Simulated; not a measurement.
# Mn, fcc: geometry optimisation

Level of theory: DFT, PBEsol, plane waves (420 eV) with PAW, scalar-relativistic. The PAW files were generated under PBE, with cores re-solved for the functional.

k-point mesh 15×15×15, Fermi-Dirac smearing 0.05 eV, starting moments 3.00 μB. Cell and atoms relax.

Starting structure:

```
Mn
1.0
     0.00000    1.80439    1.80439
     1.80439    0.00000    1.80439
     1.80439    1.80439    0.00000
Mn
1
Direct
  0.00000 0.00000 0.00000
```

Question: The pressure at the start is -29.6 GPa. By how much does the volume change?

Answer: From 11.75 to 10.35 Å³ per atom, -11.9 %. The final cell has a = 3.460 Å.

Question: How much energy does the relaxation gain?

Answer: 144.5 meV per atom.

Question: Which magnetic state does it end in?

Answer: non-magnetic.

Cost: the PBEsol relaxation behind this took 4.9 s (wall time) on 2 threads of AMD EPYC 9R45 (Zen 5). The host was shared, so the time is rough. The program was a development build.
